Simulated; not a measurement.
Level of theory: DFT PBE, scalar-relativistic, plane waves, PAW. Settings: cutoff 420 eV, Γ-centred meshes spaced at most about 0.3 Å⁻¹, and about 0.25 Å⁻¹ or finer for metals (2π included), Gaussian smearing. No spin polarisation.

These are static total energies at zero pressure.

Two relaxed structures of Ti3Ge4:

A.

Space group I4/mmm (No. 139). a = 3.417 Å, b = 3.417 Å, c = 19.510 Å, α = 90.00°, β = 90.00°, γ = 90.00°
```csv
atom,site,symmetry,x,y,z
Ti,4e,4mm,0.0000,0.0000,0.1405
Ti,2a,4/mmm,0.0000,0.0000,0.0000
Ge,4e,4mm,0.5000,0.5000,0.2126
Ge,4e,4mm,0.5000,0.5000,0.0714
```

B.

Space group P-3m1 (No. 164). a = 2.985 Å, b = 2.985 Å, c = 15.084 Å, α = 90.00°, β = 90.00°, γ = 120.00°
```tsv
atom	site	symmetry	x	y	z
Ti	2c	3m.	0.0000	0.0000	0.2174
Ti	1b	-3m.	0.0000	0.0000	0.5000
Ge	2d	3m.	0.3333	0.6667	0.3591
Ge	2d	3m.	0.6667	0.3333	0.9230
```

Question: Which would you expect to be lower, and how large is the difference?

Answer: A is lower, by 26 meV/atom. A has space group I4/mmm (No. 139), 16.3 Å³/atom and no gap on its mesh; B has space group P-3m1 (No. 164), 16.6 Å³/atom and no gap. Counting Ge atoms around Ti (those within 1.25 times the shortest such distance or 1.15 times the sum of covalent radii, 1.27 where that leaves under three; a slash parts the counts of unlike sites), A has Ti 8/9 and B has Ti 6. In A, around Ti on a site of symmetry 4mm lie 1 Ti at 2.74 Å, 9 Ge at 2.77–2.87 Å and 4 Ti at 3.42 Å; Ti on a site of symmetry 4/mmm has 2 Ti at 2.74 Å, 8 Ge at 2.79 Å and 4 Ti at 3.42 Å; Ge on its first site is surrounded by 5 Ge at 2.76–2.82 Å, 5 Ti at 2.80–2.87 Å and 4 Ge at 3.42 Å; 1 more site not described. In B, Ti on a site of symmetry 3m has 6 Ge at 2.73–2.75 Å and 6 Ti at 2.99 Å; Ti on a site of symmetry -3m is surrounded by 6 Ge at 2.74 Å and 6 Ti at 2.99 Å; Ge on its first site has 6 Ti at 2.74–2.75 Å and 6 Ge at 2.99 Å; 1 more site not described. Both come from invented guesses.

For metals, differences of a few meV/atom aren't resolved. Cells relaxed within their symmetry can be saddle points.
